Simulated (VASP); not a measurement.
Here is a VASP 6.6.1 calculation.

Contents of INCAR:

```
ALGO     = Fast           # electronic algorithm
EDIFF    = 1E-6           # SCF threshold, eV
ENCUT    = 520            # plane-wave cutoff, eV
GGA      = PE             # functional
ISIF     = 2              # what is computed and relaxed
ISMEAR   = -1             # smearing method
LASPH    = True           # aspherical terms in the spheres
LCHARG   = False          # write CHGCAR
LREAL    = False          # projectors in reciprocal space
LWAVE    = False          # write WAVECAR
NBANDS   = 21             # bands
NELM     = 100            # most SCF steps
PREC     = Accurate       # precision mode
SIGMA    = 0.02           # smearing width, eV
```

The input KPOINTS:

```
k-points
0
Gamma
  12 12 4
```

The input POSCAR:

```
MgCdSe2
1.0
    4.4932834515      0.0000000000      0.0000000000
   -2.2466417257      3.8912976154      0.0000000000
    0.0000000000      0.0000000000      6.6328977634
Mg Cd Se
1 1 2
Direct
    0.3333333333      0.6666666667     -0.0133059452
    0.6666666667      0.3333333333      0.4909724887
    0.3333333333      0.6666666667      0.3778118757
    0.6666666667      0.3333333333      0.8945215808
```

Potentials or basis: VASP PAW PBE potentials, release 64 (Mg, Cd, Se).

Command:

```bash
$ cat potpaw_PBE.64/Mg/POTCAR potpaw_PBE.64/Cd/POTCAR potpaw_PBE.64/Se/POTCAR > POTCAR
$ mpirun -np 1 vasp_std > vasp.out
```

(1) What does it give for the largest force?

(2) Estimate the band gap on the k mesh.

(3) What does it give for the pressure?

Results:

(1) 0.070 eV/Å.

(2) 1.04 eV, direct.

(3) -1.0 GPa.

Cost: the PBE single point behind this (4 atoms in its input) needed 1.7 min of wall time on one MPI rank of Intel Xeon Platinum 8559C (Emerald Rapids). The host was shared with other jobs, which can slow a run.
